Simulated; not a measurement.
A crystal relaxed with r2SCAN in a plane-wave code has space group Cmmm (No. 65) and a = 7.764 Å, b = 11.131 Å, c = 3.399 Å.

```json
{"atom": "Mg", "site": "2a", "x": "0.0000", "y": "0.0000", "z": "0.0000"}
{"atom": "F", "site": "4j", "x": "0.5000", "y": "0.1736", "z": "0.5000"}
{"atom": "F", "site": "4j", "x": "0.5000", "y": "0.3947", "z": "0.5000"}
{"atom": "Mg", "site": "4f", "x": "0.2500", "y": "0.7500", "z": "0.5000"}
{"atom": "F", "site": "8p", "x": "0.7646", "y": "0.8627", "z": "0.0000"}
{"atom": "Xx", "site": "2b", "x": "0.5000", "y": "0.0000", "z": "0.0000"}
```

With r2SCAN the valence top lies at Y and the conduction bottom at Γ, 5.39 eV higher; the smallest vertical gap, at Γ, is 5.42 eV. HSE06 gives an indirect gap of 6.74 eV, from Y to Γ; the least direct gap is 6.77 eV at Γ. Meshes: r2SCAN 4×4×8, HSE06 2×2×4. r2SCAN's ε∞ is 2.2 along all three axes, to this precision.

Question: Which element is Xx?
A. Be
B. Ba
C. Ca
D. Sr

Answer: B. Xx is Ba: a 12-atom cell of BaMg3F8 built on the fluorite structure (relaxed group Cmmm). Mg is surrounded by 8 F at 2.06–2.38 Å; F is surrounded by 2 Mg at 2.12 Å and 2 Ba at 2.57 Å; F is surrounded by 2 Mg at 2.06 Å; Mg is surrounded by 6 F at 2.12 Å; F is surrounded by 3 Mg at 2.12–2.38 Å and 1 Ba at 2.56 Å; Ba is surrounded by 8 F at 2.56–2.57 Å.

The cell comes from a prototype generator: it can be a known phase or a hypothetical one. Spin polarisation is off.

The runs are scalar-relativistic, without spin-orbit coupling.

The meshes of the hybrids are coarse, so their gaps aren't converged to the digits shown.

For a response run the program warns that the ground state's bands aren't all converged, so ε∞ carries an extra error.

Timing: 7 timed runs behind this (inputs of 12 atoms) took 21 to 75 s of wall time each (median 44 s), on one NVIDIA H100 GPU, with 2 threads of AMD EPYC 7R13 (Zen 3). For example: r2SCAN relaxation, 21 s; r2SCAN single point, 26 s; HSE06 single point, 75 s. The times give a sense of scale, and aren't a controlled comparison. The hosts were shared, and the program was a development build.
